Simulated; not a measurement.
Computed with DFT PBE, scalar-relativistic, plane waves, PAW. The screen uses 420 eV, coarse Γ-centred meshes (up to 0.6 Å⁻¹ on the start cell), Gaussian smearing of 0.2 eV, tolerances of 0.08 eV/Å and 0.8 GPa and 16 steps at most, with the symmetry of each start kept. No spin polarisation. Energies are free energies per atom, good to about 0.1 eV/atom between metallic cells, end volumes are rough, and groups of ends are read at 0.1 Å.

The elements of Ta₄In₃ can share one set of fixed sites in Pm-3m (No. 221) in more than one way. Two unrelaxed cells with guessed sizes:

First order: Ta on 1a and 3c; In on 3d.

Space group Pm-3m (No. 221). a = 5.474 Å, b = 5.474 Å, c = 5.474 Å, α = 90.00°, β = 90.00°, γ = 90.00°
| atom | site | symmetry | x | y | z |
| --- | --- | --- | --- | --- | --- |
| Ta | 1a | m-3m | 0.0000 | 0.0000 | 0.0000 |
| Ta | 3c | 4/mm.m | 0.0000 | 0.5000 | 0.5000 |
| In | 3d | 4/mm.m | 0.5000 | 0.0000 | 0.0000 |

Second order: Ta on 1a and 3d; In on 3c.

Space group Pm-3m (No. 221). a = 5.507 Å, b = 5.507 Å, c = 5.507 Å, α = 90.00°, β = 90.00°, γ = 90.00°
| atom | site | symmetry | x | y | z |
| --- | --- | --- | --- | --- | --- |
| Ta | 1a | m-3m | 0.0000 | 0.0000 | 0.0000 |
| Ta | 3d | 4/mm.m | 0.5000 | 0.0000 | 0.0000 |
| In | 3c | 4/mm.m | 0.0000 | 0.5000 | 0.5000 |

Question: Which choice of sites is favoured after relaxing, and by what margin per atom?

Answer: The second ends lower, by about 0.50 eV/atom. Both keep their space group. The first ends at 23.4 Å³/atom with a = 5.474 Å. Around Ta on a site of symmetry m-3m lie 6 In at 2.74 Å; Ta on a site of symmetry 4/mmm has 4 In at 2.74 Å; In is surrounded by 6 Ta at 2.74 Å. The second ends at 24.7 Å³/atom with a = 5.571 Å. Ta on a site of symmetry m-3m has 6 Ta at 2.79 Å; Ta on a site of symmetry 4/mmm is surrounded by 2 Ta at 2.79 Å and 4 In at 2.79 Å; In is surrounded by 4 Ta at 2.79 Å. The lowest end of the whole screen lies 0.76 eV/atom under the better of the two.

These runs have no spin–orbit coupling, which can matter for Ta. Both are trial structures, held by their symmetry.

Run times: of two of the runs behind this (PBE cell relaxation; inputs of 7 atoms), the shorter needed 4.8 s of wall time and the longer 11 s, on one thread of Intel Xeon Platinum 8375C (Ice Lake). Launch command: `dft run input.yaml --threads 1 --pin off --max-ram 2560MiB --backend cpu --events-out ev --progress --plain --runs-dir out`. The hosts were shared, and the program was a development build.
